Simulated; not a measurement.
All numbers below come from DFT PBE, scalar-relativistic, plane waves, PAW. Settings: cutoff 420 eV, Γ-centred meshes spaced at most about 0.3 Å⁻¹ (2π included), Gaussian smearing. No spin polarisation.

Energies over the elements count from the elements' standard structures at the same level, with no fitted energy shifts.

These are static total energies at zero pressure. Larger cells and other orderings weren't all tried, so the list isn't exhaustive. Kohn–Sham gaps at this level usually fall short of measured ones. The reference form of S is held partly by dispersion forces, which this level lacks.

A search for MgCd3S4 gave 4 distinct relaxed structures. Coordination counts S atoms around Cd and Mg (those within 1.25 times the shortest such distance or 1.15 times the sum of covalent radii). Cells relaxed within their symmetry can be saddle points.

Question: What is the best candidate for MgCd3S4?

Answer: The one with Mg and Cd ordered on zinc blende sites, space group P-43m (No. 215), reached from: Mg and Cd ordered on zinc blende sites. It has a = 5.867 Å, 25.2 Å³/atom, a gap of 1.57 eV on the mesh. Around Mg lie 4 S at 2.47 Å; Cd has 4 S at 2.56 Å; S is surrounded by 1 Mg at 2.47 Å and 3 Cd at 2.56 Å. Its energy over the elements is −0.850 eV/atom. A negative formation energy is needed for stability but isn't enough: competing phases decide. An observed structure of this formula, if there is one, may be missing.

```
CELL_PARAMETERS angstrom
5.86740 0.00000 0.00000
0.00000 5.86740 0.00000
0.00000 0.00000 5.86740
ATOMIC_POSITIONS crystal
Mg 0.50000 0.50000 0.50000
Cd 0.00000 0.00000 0.50000
Cd 0.00000 0.50000 0.00000
Cd 0.50000 0.00000 0.00000
S 0.74347 0.74347 0.74347
S 0.74347 0.25653 0.25653
S 0.25653 0.74347 0.25653
S 0.25653 0.25653 0.74347
```

Question: How much higher is the Cmmm structure with 20.1 Å³/atom and coordination Mg 6, Cd 6 (reached from: Mg and Cd ordered on rock salt sites)?

Answer: 112 meV/atom. Its gap on the mesh is 0.26 eV.

Question: How much higher is the I4/mmm structure with 20.1 Å³/atom and coordination Mg 6, Cd 6 (reached from: Mg and Cd ordered on rock salt sites)?

Answer: 112 meV/atom. Its gap on the mesh is 0.25 eV.
